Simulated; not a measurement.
Ga₂AsN: phonon heat capacity and phonon entropy against temperature

All results are calculated. Harmonic vibrational free energy, entropy and heat capacity at constant volume, per atom, from the force constants of a q mesh, imaginary modes left out; plane waves with PAW datasets, Gamma-centred k mesh.

Structure of every row (space group P3m1, No. 156):
```
cell vectors (Å)
   3.6247     0.0000     0.0000
  -1.8124     3.1391     0.0000
   0.0000     0.0000     6.1007
atoms (fractions of the cell vectors)
Ga  0.33333  0.66667  0.95757
Ga  0.66667  0.33333  0.55012
As  0.33333  0.66667  0.36734
N   0.66667  0.33333  0.87298
```

Settings of every row: functional PBE; dispersion none; spin none; wave cutoff 420 eV; k mesh 12x12x8; occupations fermi dirac; smearing width 0.15 eV; pressure 0 GPa; phonon method linear response; q mesh 3x3x2.

Limits: metal sensitive to the k mesh; phonon interpolation lacks quadrupole term; the cell comes from a prototype or a list of computed structures and needn't be the stable phase.

```csv
row,temperature (K),phonon heat capacity (kB/atom),phonon entropy (kB/atom),phonon free energy (meV/atom)
1,200,2.327,2.416,24.5
2,300,2.646,3.43,-0.9
3,400,2.787,4.213,-34
4,500,2.859,4.844,-73.1
5,600,2.9,5.369,-117.2
6,700,?,?,?
7,800,2.943,6.21,-217.3
8,900,2.954,6.557,-272.3
9,1000,2.963,6.869,-330.2
```

Question: what phonon heat capacity and phonon entropy should row 6 give?

Worked fit of phonon heat capacity. At high temperature a harmonic heat capacity falls short of its limit by a term in 1/T², so take t = (100 K / T)². The shown rows have t = 0.25, 0.11111, 0.0625, 0.04, 0.02778, 0.01562, 0.01235, 0.01. Least squares give phonon heat capacity = 2.9973 − 3.5706 × t + 3.56 × t² kB/atom; a straight line predicts inner rows, each left out in turn, worse (root mean square 0.021 against 0.0019 kB/atom). The rows lie off it by 0.000, 0.001, -0.001, -0.001, -0.001, 0.001, 0.000, 0.001. The constant, 2.9973 kB/atom, is to be held against the harmonic limit of 3 k_B an atom. The withheld row has t = 0.02041, so the fit gives 2.9973 − 3.5706 × (0.02041) + 3.56 × (0.02041)² = 2.926 kB/atom.

The calculation gave 2.926 kB/atom. The fit meets it to the printed digit.

Worked fit of phonon entropy. Entropy rises as the heat capacity times the change of ln T, so take t = ln(T / 300 K). The shown rows have t = -0.4055, 0, 0.2877, 0.5108, 0.6931, 0.9808, 1.0986, 1.204. Least squares give phonon entropy = 3.446 + 2.63443 × t + 0.17986 × t² kB/atom; a straight line predicts inner rows, each left out in turn, worse (root mean square 0.044 against 0.012 kB/atom). The rows lie off it by 0.009, -0.016, -0.006, 0.005, 0.011, 0.007, 0.000, -0.010 (root mean square 0.0091 kB/atom), a smooth pattern that one more power would take up: the form is only approximate. The slope at t = 0, 2.63 kB/atom, estimates the heat capacity at 300 K. The withheld row has t = 0.8473, so the fit gives 3.446 + 2.63443 × (0.8473) + 0.17986 × (0.8473)² = 5.807 kB/atom.

The calculation gave 5.818 kB/atom. The fit lies 0.011 kB/atom (0.25 % of the column's range) below it; its largest miss of a shown row is 0.016 kB/atom.

The other values of row 6: phonon free energy -165.4 meV/atom.

Time and hardware: the PBE phonon run behind this took 29 min (wall time) on 4 threads of Intel Xeon Platinum 8488C (Sapphire Rapids), with a peak memory of 3.3 GiB. The command was `dft run input.yaml --threads 4 --pin off --max-ram 12288MiB --backend cpu --events-out ev --progress --plain --runs-dir out`. The host was shared with other jobs. The program was a development build.
